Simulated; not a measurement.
**Equation of state of iron, fcc**

Computed with DFT, LDA (PW92), plane waves (420 eV) with PAW, scalar-relativistic. The PAW files were generated under PBE, with cores re-solved for the functional.

The cell is scaled uniformly from the relaxed one, with fractional coordinates and shape fixed. Energies are extrapolated to zero smearing, pressures are those at the given smearing. Magnetic state: non-magnetic.

```json
{"V (Å³/atom)": "8.446", "E − E₀ (meV/atom)": "187.6", "P (GPa)": "58.88"}
{"V (Å³/atom)": "8.830", "E − E₀ (meV/atom)": "76.8", "P (GPa)": "34.81"}
{"V (Å³/atom)": "9.214", "E − E₀ (meV/atom)": "17.7", "P (GPa)": "15.53"}
{"V (Å³/atom)": "9.598", "E − E₀ (meV/atom)": "0.0", "P (GPa)": "0.09"}
{"V (Å³/atom)": "9.982", "E − E₀ (meV/atom)": "15.5", "P (GPa)": "-12.27"}
{"V (Å³/atom)": "10.366", "E − E₀ (meV/atom)": "57.5", "P (GPa)": "-22.15"}
{"V (Å³/atom)": "10.750", "E − E₀ (meV/atom)": "120.8", "P (GPa)": "-30.03"}
```

Question: Fit a third-order Birch-Murnaghan equation.

Answer: V₀ = 9.60 Å³/atom, B₀ = 344 GPa, B₀′ = 4.5.

Time and hardware: 7 timed runs behind this needed 3.2 to 5.3 s of wall time each (median 4.4 s), on 2 threads (processor not recorded). The program was a development build.
